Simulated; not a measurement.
All numbers below come from DFT PBE, scalar-relativistic, plane waves, PAW. The final run on the 12-atom cell used 420 eV, a Γ-centred 6×6×6 mesh, 0.10 eV smearing and collinear spin.

Energies over the elements count from the elements' standard structures at the same level, with no fitted energy shifts. The references include crystalline Br.

Question: Give a relaxed trial structure of a monoclinic metal with formula MoBr₅, with a formation energy near −0.49 eV/atom, about 36 Å³ per atom and a net moment near 0.2 μB per atom, in a cell of 12 atoms. Its symmetry should be C2/m (No. 12).

Answer: MoBr₅, space group C2/m (No. 12). Mo has 4 Br at 2.42–2.46 Å and 2 Br at 2.68 Å; Br on a site of symmetry 1 is surrounded by 1 Mo at 2.42 Å; Br on a second site of symmetry 1 has 1 Mo at 2.46 Å; Br on a site of symmetry m is surrounded by 2 Mo at 2.68 Å.

```xyz
12
Lattice="3.4734 -9.6407 0.0000 3.4734 9.6407 0.0000 -0.0542 0.0000 6.3802" Properties=species:S:1:pos:R:3 pbc="T T T"
Mo    3.4463    7.5834    3.1901
Mo    3.4463   -7.5834    3.1901
Br    2.3998    6.0155    1.6665
Br    4.4929    6.0155    4.7137
Br    1.9917   -1.8469    1.8090
Br    4.9010   -1.8469    4.5712
Br    0.9450    0.0000    4.6094
Br    4.4929   -6.0155    4.7137
Br    2.3998   -6.0155    1.6665
Br    4.9010    1.8469    4.5712
Br    1.9917    1.8469    1.8090
Br    5.9477    0.0000    1.7708
```

* Volume per atom: 35.6 Å³
* Density: 3.9 g/cm³
* Formation energy: −0.49 eV/atom
* Gap on the 6×6×6 mesh of the 12-atom cell: 0 eV (a metal)
* Net moment per atom: 0.17 μB
* Moment by site: Mo 0.7 (×2) μB

It was reached by relaxing an invented guess, and it needn't be the stable form of this composition. The answer needn't be unique; the calculation gave this one.

No dispersion correction is applied, so the spacing and binding between layers, chains or molecules are poorly described. The reference form of Br is held partly by dispersion forces, which this level lacks. Another magnetic order may lie lower. Symmetry constrained the relaxation, so the result can be a saddle point. Site moments count only spheres around the atoms; the net moment includes the space between them.

Cost: of two of the runs behind this (PBE cell relaxation; inputs of 12 atoms), the shorter took 96 s of wall time and the longer 2.1 min, on 1 to 4 threads of Intel Xeon 6975P-C (Granite Rapids). Launch command of the longer: `dft run input.yaml --threads 4 --pin off --max-ram 10240MiB --backend cpu --events-out ev --progress --plain --runs-dir out`. The hosts were shared with other jobs. The program was a development build.
